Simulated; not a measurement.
Level of theory: DFT PBE, scalar-relativistic, plane waves, PAW. Cutoff 420 eV, Γ-centred meshes of about 0.25 Å⁻¹ or finer for metals and 0.3 Å⁻¹ for insulators (2π included), Gaussian smearing. No spin polarisation.

Relaxed structures of B₃C₄, with energies over the first row. Coordination counts C atoms around B (those within 1.25 times the shortest such distance or 1.15 times the sum of covalent radii; a slash parts the counts of unlike sites).

```tsv
#	form	sites	V (Å³/atom)	coordination	ΔE (meV/atom)
1	R-3m	B 6c, 6c, 6c; C 6c, 6c, 6c, 6c	8.1	B 3/4	0
2	R-3m	B 18h; C 6c, 18h	10.5	B 2	318
```

A further structure, relaxed alike:

```
B C
1.0
     7.02870    0.00000    0.00000
    -3.51435    6.08703    0.00000
     0.00000    0.00000    4.85048
B C
6 8
Direct
  0.89455 0.36370 0.00000
  0.10545 0.63630 0.00000
  0.53085 0.89455 0.00000
  0.46915 0.10545 0.00000
  0.36370 0.46915 0.00000
  0.63630 0.53085 0.00000
  0.77794 0.95199 0.00000
  0.82595 0.77794 0.00000
  0.17405 0.22206 0.00000
  0.95199 0.17405 0.00000
  0.22206 0.04801 0.00000
  0.04801 0.82595 0.00000
  0.33333 0.66667 0.00000
  0.66667 0.33333 0.00000
```

Problem. Place it among the others.

Solution. It falls between rows 1 and 2, 193 meV/atom above row 1, with space group P6/m (No. 175) and 14.8 Å³/atom. Counting C atoms around B, this cell has B 2 and row 1 has B 3/4. This cell holds B–B pairs (shortest 1.74 Å) and C–C units of three or more atoms (shortest 1.42 Å); row 1 holds C–C nets (shortest 1.40 Å). Around B lie 2 C at 1.51–1.57 Å and 1 B at 1.74 Å; C on a site of symmetry m has 2 C at 1.42 Å and 1 B at 1.57 Å; around C on a site of symmetry -6 lie 3 B at 1.51 Å.

Even the lowest cell shown lies +0.30 eV/atom against the elements' standard structures at this level. No dispersion correction is applied, so the spacing and binding between layers, chains or molecules are poorly described (R-3m at 8.1 Å³/atom, P6/m, R-3m at 10.5 Å³/atom), and this can change margins and order among such cells. Trial moments fell under 0.15 μB along the way in R-3m and P6/m; another start might hold them. Cells relaxed within their symmetry can be saddle points. Some structure types and database cells were kept out of the candidates from the start, so a known form may be missing.

Wall time of the runs with 14 atoms in the input, where recorded: PBE single point (6 runs), 19 to 45 s each; PBE cell relaxation (3 runs), 42 s to 1.7 min each. They ran on one thread of Intel Xeon at 2.7 GHz. Launch command: `dft run input.yaml --threads 1 --pin off --max-ram 2560MiB --backend cpu --events-out ev --progress --plain --runs-dir out`. Each time covers all that its run computed. The hosts were shared, and the program was a development build.
